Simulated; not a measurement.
Input

```yaml
crystal:
  lattice:
    - [0.0, 1.7359068257, 1.7359068257]
    - [1.7359068257, 0.0, 1.7359068257]
    - [1.7359068257, 1.7359068257, 0.0]
  atoms:
    - { symbol: Ni, position: [0.0, 0.0, 0.0], spin: 0.672 }
hamiltonian:
  xc: pbe
  pseudopotentials:
    kind: paw
    paw:
      Ni: "pseudopotentials/Ni.paw"
basis:
  ecutwfc: 420
  fft_grid_basis: typed
kpoints:
  mp_grid: { grid: [25, 25, 25], shift: [0, 0, 0] }
magnetization:
  spin_polarized: true
scf:
  occupations: { method: fermi_dirac, width: 0.05 }
output:
  stress: true
```

Terminal output

```
Engine: dft, x86_64-unknown-linux-gnu
Pseudopotentials: kind: paw
Pseudopotential: Ni, paw, valence charge 18, recommended cutoff 420 eV (normal) 
Functional definition: PBE
  parameter kappa = 0.804
  parameter beta = 0.06672455060314922
  exchange = pbe_x(kappa = kappa, mu = beta*pi^2/3)
  correlation = pbe_c(beta = beta)
Crystal: 1 atoms, lattice volume = 10.462 Å³
Basis set: ecut = 420 eV, 181 PW (Γ)
Bands: 14, of which v1, the nominal top of the filled ones, is band 9 counted from 1 (8 counted from 0)
Symmetry: 48 space group operations
Space group: Fm-3m (ITA 225), of the structure as read, at distance tolerance 2.2e-5 Å
Magnetic group: BNS 225.116 (UNI 1618), of the structure as read, at distance tolerance 2.2e-5 Å
k-points: 455 of 15625
Non-local potential: Ni, projectors of the file, l = 0: 3, l = 1: 2, l = 2: 3, l = 3: 1
PAW form: soft (Blöchl's): semilocal exchange-correlation on the pseudo side does not see the compensation charge
PAW one-centre angular grid: Ni, 590 points (default); XC on 64 Gauss nodes
Initial density: superposition of atomic densities (chi_scale 0.1, normalization cell)
Starting moments: Σ|m| = 0.672 μB on 1 of 1 site
Initial wavefunctions: pseudopotential atomic-orbital guess
Functional: x = pbe(κ = 0.804, μ = 0.2195149727645171), c = pbe(β = 0.06672455060314922)
SCF iter   1: F=—  HF=-5838.989570 eV  |F-HF|=—  |Δ(HF+E_count)|=         —  Δρ=1.04e-1 (↑1.53e-2 ↓1.04e-1)  dr2=8.29e-1  dr2_m=2.14e-1  M=0.822 μB ∫|m|=0.880 μB  β_m=0.30  ethr=3.10e-3  ⟨swp⟩=5.7  Hψ=67544  notcnv=0
Mixer restart at iter 1: flushing history
SCF iter   2: F=—  HF=-5838.793935 eV  |F-HF|=—  |Δ(HF+E_count)|=   1.96e-1  Δρ=5.81e-2 (↑5.81e-2 ↓2.55e-2)  dr2=3.24e-1  dr2_m=3.17e-2  M=0.719 μB ∫|m|=0.779 μB  β_m=0.26  ethr=3.10e-3  ⟨swp⟩=2.7  Hψ=27647  notcnv=0  defer=325
SCF iter   3: F=—  HF=-5839.024809 eV  |F-HF|=—  |Δ(HF+E_count)|=   2.31e-1  Δρ=2.80e-2 (↑2.80e-2 ↓1.19e-2)  dr2=2.32e-2  dr2_m=2.84e-2  M=0.728 μB ∫|m|=0.793 μB  β_m=0.56  ethr=1.80e-3  ⟨swp⟩=2.5  Hψ=21911  notcnv=0  defer=325
SCF iter   4: F=—  HF=-5839.635284 eV  |F-HF|=—  |Δ(HF+E_count)|=   6.10e-1  Δρ=2.30e-2 (↑1.05e-2 ↓2.30e-2)  dr2=6.59e-2  dr2_m=4.92e-3  M=0.648 μB ∫|m|=0.728 μB  β_m=0.56  ethr=1.29e-4  ⟨swp⟩=2.6  Hψ=26494  notcnv=0  defer=335
SCF iter   5: F=—  HF=-5839.693551 eV  |F-HF|=—  |Δ(HF+E_count)|=   5.83e-2  Δρ=1.05e-2 (↑6.47e-3 ↓1.05e-2)  dr2=1.64e-2  dr2_m=5.65e-4  M=0.637 μB ∫|m|=0.719 μB  β_m=0.68  ethr=1.29e-4  ⟨swp⟩=2.1  Hψ=22783  notcnv=0  defer=387
SCF iter   6: F=—  HF=-5839.716501 eV  |F-HF|=—  |Δ(HF+E_count)|=   2.29e-2  Δρ=3.48e-4 (↑2.45e-4 ↓3.48e-4)  dr2=2.07e-5  dr2_m=4.00e-7  M=0.625 μB ∫|m|=0.711 μB  β_m=0.71  ethr=9.13e-5  ⟨swp⟩=2.1  Hψ=21433  notcnv=0  defer=387
SCF iter   7: F=—  HF=-5839.716560 eV  |F-HF|=—  |Δ(HF+E_count)|=   5.93e-5  Δρ=4.72e-4 (↑2.25e-4 ↓4.72e-4)  dr2=2.96e-5  dr2_m=1.72e-6  M=0.625 μB ∫|m|=0.711 μB  β_m=0.71  ethr=1.15e-7  ⟨swp⟩=2.0  Hψ=19886  notcnv=0  defer=387
SCF iter   8: F=—  HF=-5839.716582 eV  |F-HF|=—  |Δ(HF+E_count)|=   2.17e-5  Δρ=8.99e-5 (↑4.56e-5 ↓8.99e-5)  dr2=1.17e-6  dr2_m=6.77e-8  M=0.624 μB ∫|m|=0.710 μB  β_m=0.65  ethr=1.15e-7  ⟨swp⟩=2.1  Hψ=17850  notcnv=0  defer=387
SCF iter   9: F=—  HF=-5839.716583 eV  |F-HF|=—  |Δ(HF+E_count)|=   9.77e-7  Δρ=2.96e-6 (↑2.65e-6 ↓2.96e-6)  dr2=3.44e-10  dr2_m=4.69e-10  M=0.625 μB ∫|m|=0.710 μB  β_m=0.82  ethr=6.52e-9  ⟨swp⟩=2.3  Hψ=17556  notcnv=0  defer=387
SCF iter  10: F=-5839.716583 eV  HF=-5839.716583 eV  |F-HF|=9.88e-9  |Δ(HF+E_count)|=   1.59e-9  Δρ=9.87e-6 (↑4.49e-6 ↓9.87e-6)  dr2=1.30e-8  dr2_m=9.13e-10  M=0.625 μB ∫|m|=0.710 μB  ethr=1.91e-12  ⟨swp⟩=1.3  Hψ=38201  notcnv=0
SCF 1 converged in 10 iterations: F = -5839.716583 eV  dr2 = 1.30e-8
SCF converged after 10 iterations
Magnetization: 0.6245 μB (9.3123 up, 8.6877 down)
Absolute magnetization: 0.7110 μB (∫|ρ↑−ρ↓|, with the PAW one-centre terms)
Spin contamination: 0.0063 ħ² per cell (⟨S²⟩ above its minimum at these occupations)
Per-site moments (μB) at R_I (Å): [(0.6614611116419794, 1.0126639775673996)]
Free energy (F): -5839.716583 eV
Harris-Foulkes:  -5839.716583 eV  (|F-HF|=9.88e-9)
Internal energy: -5839.703309 eV  (E = F + TS)
E sigma→0 (E₀):  -5839.709946 eV
Entropy (-TS):   -0.013274 eV (-13.274 meV/atom)
Fermi energy:    19.100110 eV
--- Per-component energies (eV) ---
  E_band       = -269.465597
  E_kinetic    = 282.908383
  E_local      = -3372.038545  (includes V_loc(G=0)·N_el)
  E_nonlocal   = 635.134812
  E_hartree    = 1409.345226
  E_xc         = -85.214419
  E_vxc        = -109.913183  (∫ρ·V_xc dr)
  E_paw        = -1629.229568  (= ΣΔE_a)
  E_vpaw       = -524.256694  (= ΣTr[D̂ρ^β])
  E_aug_tail   = 0.000535  (compensation charges beyond the density's cutoff)
  E_ewald      = -3080.609733
  E_smearing   = -0.013274  (= −TS)
  E_closure    = 0.000000  (closes the sum)
  Σ components = -5839.716583   (vs F -5839.716583, Δ=0.00e0)
--- Stress (GPa, compression-positive) ---
        8.821965       0.000000      -0.000000
       -0.000000       8.821965      -0.000000
        0.000000      -0.000000       8.821965
  P = ⅓ Tr σ = 8.8220 GPa (88.220 kbar)
```

The PBE equation of state behind this needed 16 s of wall time on one thread (processor not recorded). The program was a development build.
